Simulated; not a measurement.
# CdO: short molecular dynamics of a 24-atom cell, part 2 of 2

How do the atoms of CdO (CsCl type) move when started on their sites? Runs: PBEsol, 30 steps of 3 fs under a Langevin thermostat at 100 K; PBE, 20 steps of 1.5 fs under a Langevin thermostat and barostat at 1000 K. The cell is a 2×2×3 supercell of the structure relaxed with r2SCAN.

Plane waves. The steps go on from the part before.

### 8 Positions and forces

Positions (Å) and forces (eV/Å):

```xyz
24
Lattice="5.781 0.000 0.000 0.000 5.781 0.000 0.000 0.000 8.671" Properties=species:S:1:pos:R:3:forces:R:3 pbc="T T T" time_fs=7.5 T=876 dE=0.2315
Cd   -0.005   -0.005    0.005   -0.006    0.074    0.058
O     1.419    1.441    1.392   -0.283   -0.366    0.324
Cd    0.049   -0.017    2.888   -0.267    0.279    0.013
O     1.441    1.453    4.370    0.643   -0.339   -0.045
Cd   -0.047    0.013    5.809    0.326    0.007   -0.046
O     1.439    1.532    7.247    0.151   -0.855   -0.291
Cd    0.025    2.892   -0.052   -0.097   -0.023    0.381
O     1.478    4.265    1.426   -0.005    0.237    0.162
Cd   -0.005    2.919    2.900    0.015   -0.275   -0.369
O     1.433    4.299    4.325    0.168    0.291   -0.097
Cd   -0.011    2.896    5.758   -0.051    0.021    0.046
O     1.455    4.251    7.229   -0.234    0.880   -0.194
Cd    2.885   -0.016    0.037   -0.038    0.194   -0.234
O     4.265    1.430    1.446   -0.025    0.141    0.168
Cd    2.880   -0.012    2.882    0.305    0.291    0.117
O     4.460    1.473    4.269   -0.441   -0.239    0.240
Cd    2.904   -0.006    5.776   -0.326   -0.074    0.094
O     4.362    1.502    7.303   -0.080   -0.535   -0.477
Cd    2.905    2.900   -0.025    0.096   -0.207    0.261
O     4.358    4.370    1.425    0.202   -0.056    0.255
Cd    2.894    2.919    2.872    0.021   -0.311    0.033
O     4.355    4.321    4.384   -0.302    0.275   -0.041
Cd    2.865    2.866    5.796    0.098    0.034   -0.208
O     4.289    4.304    7.241    0.129    0.556   -0.153
24
Lattice="5.796 0.000 0.000 0.000 5.796 0.000 0.000 0.000 8.694" Properties=species:S:1:pos:R:3:forces:R:3 pbc="T T T" time_fs=15.0 T=792 dE=0.6265
Cd   -0.008   -0.018    0.005   -0.018    0.184    0.098
O     1.395    1.429    1.384   -0.534   -0.590    0.325
Cd    0.102   -0.032    2.887   -0.562    0.517    0.123
O     1.462    1.456    4.380    1.196   -0.618    0.050
Cd   -0.087    0.021    5.848    0.492    0.049   -0.155
O     1.449    1.591    7.274    0.199   -1.400   -0.480
Cd    0.044    2.896   -0.105   -0.155   -0.009    0.769
O     1.476    4.225    1.442    0.082    0.325    0.153
Cd   -0.003    2.956    2.900    0.009   -0.450   -0.556
O     1.424    4.270    4.352    0.319    0.476   -0.186
Cd    0.000    2.909    5.761   -0.245    0.000   -0.042
O     1.461    4.213    7.243   -0.272    1.450   -0.191
Cd    2.887   -0.035    0.071   -0.079    0.353   -0.453
O     4.199    1.431    1.430   -0.081    0.366    0.393
Cd    2.876   -0.024    2.881    0.634    0.594    0.249
O     4.597    1.504    4.219   -0.751   -0.347    0.384
Cd    2.913   -0.005    5.784   -0.553   -0.252    0.141
O     4.382    1.533    7.397   -0.043   -0.898   -0.933
Cd    2.926    2.914   -0.046    0.108   -0.336    0.479
O     4.386    4.436    1.405    0.212   -0.202    0.490
Cd    2.907    2.961    2.852    0.097   -0.635    0.155
O     4.380    4.344    4.437   -0.556    0.412   -0.098
Cd    2.846    2.847    5.820    0.340    0.174   -0.403
O     4.284    4.292    7.278    0.163    0.837   -0.313
24
Lattice="5.827 0.000 0.000 0.000 5.827 0.000 0.000 0.000 8.740" Properties=species:S:1:pos:R:3:forces:R:3 pbc="T T T" time_fs=22.5 T=607 dE=0.7156
Cd   -0.009   -0.029    0.000   -0.007    0.310    0.100
O     1.365    1.437    1.415   -0.834   -0.638    0.145
Cd    0.143   -0.044    2.893   -0.786    0.697    0.219
O     1.506    1.434    4.369    1.446   -0.615    0.262
Cd   -0.118    0.031    5.893    0.478    0.011   -0.233
O     1.508    1.615    7.322    0.021   -1.281   -0.547
Cd    0.052    2.914   -0.155   -0.056   -0.029    0.824
O     1.493    4.222    1.452   -0.015    0.304    0.168
Cd    0.002    3.001    2.892   -0.023   -0.565   -0.599
O     1.420    4.271    4.402    0.284    0.362   -0.265
Cd    0.007    2.923    5.771   -0.368    0.027   -0.126
O     1.483    4.271    7.284   -0.496    1.334   -0.156
Cd    2.895   -0.051    0.107   -0.214    0.432   -0.752
O     4.132    1.425    1.419   -0.086    0.805    0.493
Cd    2.881   -0.032    2.896    0.874    0.816    0.343
O     4.710    1.531    4.181   -0.785   -0.264    0.468
Cd    2.911   -0.001    5.802   -0.634   -0.400    0.250
O     4.413    1.542    7.463    0.271   -0.821   -1.149
Cd    2.953    2.921   -0.065    0.091   -0.314    0.580
O     4.399    4.551    1.386    0.429   -0.644    0.797
Cd    2.920    3.005    2.845    0.194   -0.888    0.239
O     4.394    4.396    4.494   -0.591    0.345   -0.147
Cd    2.839    2.845    5.858    0.484    0.355   -0.518
O     4.278    4.341    7.337    0.321    0.660   -0.398
24
Lattice="5.871 0.000 0.000 0.000 5.871 0.000 0.000 0.000 8.807" Properties=species:S:1:pos:R:3:forces:R:3 pbc="T T T" time_fs=30.0 T=770 dE=0.3202
Cd   -0.008   -0.037   -0.009   -0.042    0.380    0.128
O     1.312    1.438    1.464   -0.939   -0.555   -0.190
Cd    0.180   -0.045    2.902   -0.996    0.823    0.430
O     1.608    1.406    4.380    1.323   -0.500    0.310
Cd   -0.132    0.026    5.950    0.389    0.018   -0.369
O     1.581    1.589    7.356   -0.190   -0.538   -0.268
Cd    0.051    2.947   -0.198    0.194   -0.132    0.654
O     1.488    4.247    1.466    0.172    0.185    0.039
Cd    0.005    3.059    2.883   -0.094   -0.697   -0.462
O     1.394    4.285    4.452    0.315    0.144   -0.269
Cd    0.005    2.947    5.801   -0.486   -0.032   -0.363
O     1.494    4.413    7.341   -0.705    0.623    0.016
Cd    2.908   -0.063    0.136   -0.210    0.346   -0.858
O     4.076    1.464    1.437   -0.186    0.909    0.262
Cd    2.898   -0.027    2.921    1.087    0.828    0.420
O     4.797    1.571    4.163   -0.425   -0.146    0.525
Cd    2.914   -0.001    5.835   -0.567   -0.502    0.295
O     4.465    1.536    7.497    0.589   -0.332   -0.945
Cd    2.995    2.920   -0.073   -0.008   -0.164    0.438
O     4.450    4.645    1.418    0.376   -0.714    0.732
Cd    2.943    3.043    2.847    0.174   -0.898    0.382
O     4.424    4.471    4.545   -0.665    0.258   -0.132
Cd    2.835    2.855    5.918    0.544    0.553   -0.648
O     4.272    4.449    7.387    0.348    0.145   -0.130
```

### 9 What came out

What follows sums up all 2 parts. Changes of volume or cell count from the first structure of part 1.

```
                                     quantity                                    value
                                run 1: length                         30 steps of 3 fs
      run 1: temperature, first and last step                             96 and 181 K
              run 1: temperature, second half            mean 209 K, from 161 to 249 K
         run 1: potential energy, second half  -20 meV/atom from this run's first step
 run 1: mean square displacement, second half                     O 0.098, Cd 0.005 Å²
                                run 2: length                       20 steps of 1.5 fs
      run 2: temperature, first and last step                            958 and 770 K
              run 2: temperature, second half            mean 689 K, from 607 to 792 K
         run 2: potential energy, second half  +26 meV/atom from this run's first step
run 2: largest change of the conserved energy                            0.08 meV/atom
           run 2: volume, first and last step                  12.05 and 12.65 Å³/atom
 run 2: mean square displacement, second half                     O 0.034, Cd 0.010 Å²
```

In words: Run 1: Against a set 100 K the second half averages 209 K with a spread of 24 K (in equilibrium 24 atoms would scatter by about 17 K, over a far longer run); the potential energy of that half lies 20 meV/atom under the start, so the atoms have moved to lower-lying arrangements, and the energy set free heats the cell. No atom gets farther than 0.56 Å from its start, with the drift of the whole removed, against a typical distance of 2.5 Å between sites at the start. Run 2: Against a set 1000 K the second half averages 689 K with a spread of 65 K (in equilibrium 24 atoms would scatter by about 167 K, over a far longer run); 26 meV/atom has gone into potential energy, and a thermostat that acts over some 100 fs has not made it up in 30 fs. The conserved energy strays from its start by at most 0.08 meV/atom, under 0.1 % of the mean kinetic energy, so a step of 1.5 fs is short enough over this time. The farthest move is 0.46 Å, against a mean nearest distance of 2.5 Å at the start: no atom has changed site so far. The volume changes by +5.0 % from first to last step, and is still moving at the end, so it is no equilibrium value. Averages from a run of 90 fs with 24 atoms are rough.

Wall times with 24 atoms in the input: PBE dynamics run, 3.5 min; PBEsol dynamics run, 4.5 min. They ran on 4 threads of Arm Neoverse N1. Launch command: `dft run input.yaml --threads 4 --pin off --max-ram 3686MiB --backend cpu --events-out ev --progress --plain --runs-dir out`. This isn't a like-for-like benchmark. The hosts were shared, and the program was a development build.
